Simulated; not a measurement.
Runs of the program on WC. It takes space group Cmmm (No. 65, orthorhombic). The conventional cell has a = 3.281 Å, b = 4.236 Å, c = 4.309 Å, α = 90.00°, β = 90.00°, γ = 90.00°. W (site symmetry mmm) has 4 W at 2.68 Å and 8 C at 2.71 to 3.02 Å as nearest neighbours. C (site symmetry mmm) has 4 C at 2.68 Å and 8 W at 2.71 to 3.02 Å as nearest neighbours. The cell was built by a generator and needn't be a form met in nature.

```tsv
task	level	cell	cutoff (eV)	smearing	points for each segment of the path	gap on the mesh (eV)	pressure (GPa)	relaxed volume (Å³/atom)
relaxation of cell and atoms	revPBE	relaxed	420	fermi-dirac 0.05 eV	-	none	0.0	(a)
band structure	r2SCAN	as given	500	fermi-dirac 0.05 eV	14	none	-35.7	-
single point	PBE	as given	420	gaussian 0.012 eV	-	none	-32.1	-
band structure	BLYP	as given	420	fermi-dirac 0.05 eV	14	none	-24.6	-
relaxation of cell and atoms	BLYP	relaxed	420	fermi-dirac 0.05 eV	-	none	0.0	12.81
```

Alike in all rows: potentials or basis built-in PAW; no spin polarisation; k mesh 10 × 10 × 6.

Question: Estimate the missing entries.

Answer: (a) 11.99.

Caveats: the PAW data sets come from PBE, with cores solved anew for the run's functional, which leaves a small shift of forces and pressure (some runs); the plane-wave basis is chosen anew once the cell has moved, so the energies of steps on either side of that aren't comparable (some runs); the pressure on the cell as given is tens of GPa (some runs); spin-orbit coupling is left out, which moves the levels of the heavy elements (some runs); the volume moved by over 15 % (some runs); so large a pressure means that the cell lies far from this level's equilibrium, or that cutoff or potentials fall short (some runs).

A k mesh can miss the band edges, and the runs leave out spin-orbit coupling on W.

A gap of «none» marks a metal or a gap under the smearing width.

Wall-clock times with 2 atoms in the input: PBE single point, 1.2 s; BLYP band structure, 2.3 s; r2SCAN band structure, 5.4 s; revPBE cell relaxation, 27 s; BLYP cell relaxation, 28 s. They ran on 2 threads of Arm Neoverse V2. Launch command: `dft run input.yaml --threads 2 --pin off --max-ram 5632MiB --backend cpu --events-out ev --progress --plain --runs-dir out`. The times give a sense of scale, and aren't a controlled comparison. The hosts were shared, so the times are rough. The program was a development build.
